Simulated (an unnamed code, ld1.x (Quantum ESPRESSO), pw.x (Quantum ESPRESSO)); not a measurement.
## From atom to crystal: TM potential for B (Z = 5)

- Element: B
- Generator: ld1.x (Quantum ESPRESSO) 7.5
- Type: norm-conserving Troullier–Martins (Kleinman–Bylander form)
- Functional: PBEsol
- Relativity: scalar-relativistic
- Frozen core: [He]
- Valence charge: 3
- Reference configuration: 2s1.75 2p1.25
- Partial waves: 2s (bound): rc 1.15 bohr; 2p (bound): rc 3.80 bohr; 3d channel at 0.5 Ry: rc 2.85 bohr
- Local potential: the d channel
- Core correction: Bessel-smoothed model core inside 0.80 bohr

Crystal test: diamond B in pw.x 7.5, no spin, 11³ k-points, Fermi–Dirac smearing 0.01 Ry, cutoffs 70/280 Ry. The reference is all-electron LAPW (unnamed code) with the same functional, mesh and smearing; V0 and B0 come from Birch–Murnaghan fits to the pressures at five volumes. Errors are pseudo minus all-electron; Δ is the rms difference of the E(V) curves that follow from these fits, minima aligned, over ±6 % about the mean V0. Mesh and smearing are coarse, so the numbers serve the comparison and aren't converged zero-temperature values; the lattice is a test structure that the element need not adopt.

All-electron: a0 = 4.033 Å (V0 = 8.20 Å³/atom), B0 = 182.1 GPa.

**Question.** How far does the potential miss the all-electron equation of state?

**Answer.** mean pressure error (GPa): -60.39. The pressure does not cross zero within the volumes sampled, so no fit is given. The largest radius (3.80 bohr) exceeds half the bond length (1.65 bohr), so the spheres overlap, which is one possible source of error among others. This is a poor potential for the solid. Atomic configuration tests: 1 of 7 tests not solved or not reliable.

```
V (Å³/atom)  P all-electron (GPa)  P pseudo (GPa)
      7.786                 10.30          -56.51
      7.991                  4.90          -58.61
      8.196                  0.07          -60.23
      8.401                 -4.24          -61.41
      8.606                 -8.09          -62.25
```

**Question.** At the middle volume, how do free energy and pressure move when the wave cutoff is lowered (ecutrho kept at four times it)?

**Answer.**

```json
{"cutoff (Ry)": "32", "shift of F (meV/atom)": "+24.6", "shift of P (GPa)": "+0.13"}
{"cutoff (Ry)": "42", "shift of F (meV/atom)": "+21.1", "shift of P (GPa)": "-0.18"}
{"cutoff (Ry)": "56", "shift of F (meV/atom)": "+7.2", "shift of P (GPa)": "-0.45"}
```

The run at the middle volume (56 k-points, 7 iterations) took about 5.3 s on one core of a shared host (Neoverse-V1, 32 threads, 247 GiB, load 21).
